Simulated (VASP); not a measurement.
The system is NdTe.

```
Nd Te
1.0
     0.00000    3.44499    3.44499
     3.44499    0.00000    3.44499
     3.44499    3.44499    0.00000
Nd Te
1 1
Direct
  0.00000 0.00000 0.00000
  0.25000 0.25000 0.25000
```

The cell comes from a database or a generator and needn't be the stable form of this composition.

* Program: VASP 6.6.1
* Task: relaxation of cell and atoms
* Functional: BLYP
* Dispersion: D3(BJ)
* Potentials or basis: VASP PAW PBE potentials, release 64 (Nd, Te)
* Cutoff: 600 eV
* k mesh: 5 × 5 × 5
* Occupations: fermi-dirac, width 0.05 eV
* Spin: collinear spin, ferromagnetic start
* Starting moments: [3.0, 0.0] μB

At the start: pressure 4.1 GPa; volume 40.88 Å³/atom.

Where does the relaxation end?

Over 5 steps the energy falls by 279.1 meV/atom and the volume is 46.56 Å³/atom (+13.9 %); space group F-43m (No. 216, to 0.05 Å); moment 4.00 μB per cell.

The path:
```tsv
step	energy change (eV)	largest force (eV/Å)	pressure (GPa)	volume (Å³)
1	0.0000	0.0000	4.06	81.77
2	-0.5562	0.0000	-0.39	94.66
3	-0.5566	0.0000	-0.33	94.50
4	-0.5581	0.0000	-0.05	93.36
5	-0.5581	0.0000	0.02	93.11
```

Final structure:
```cif
data_structure
_symmetry_space_group_name_H-M 'P 1'
_symmetry_Int_Tables_number 1
_cell_length_a 5.0876
_cell_length_b 5.0876
_cell_length_c 5.0876
_cell_angle_alpha 60.000
_cell_angle_beta 60.000
_cell_angle_gamma 60.000
_cell_volume 93.11
loop_
_atom_site_label
_atom_site_type_symbol
_atom_site_fract_x
_atom_site_fract_y
_atom_site_fract_z
_atom_site_occupancy
Nd1 Nd 0.00000 0.00000 0.00000 1
Te1 Te 0.25000 0.25000 0.25000 1
```

Caveat: the magnetic or orbital state may not be the lowest; the electronic state changed during the relaxation; the PAW data sets were made with another functional, which shifts forces and pressure a little; without U or exact exchange the f levels are misplaced, which can close gaps and shift moments and volumes; pairwise dispersion overbinds metals, which lowers pressure and volume.

Timing: the BLYP+D3(BJ) cell relaxation behind this (2 atoms in its input) took 5.7 min of wall time on one MPI rank of Intel Xeon Platinum 8488C (Sapphire Rapids). Launch command: `mpirun -np 1 vasp_std > vasp.out`. The host was shared with other jobs, which can slow a run.
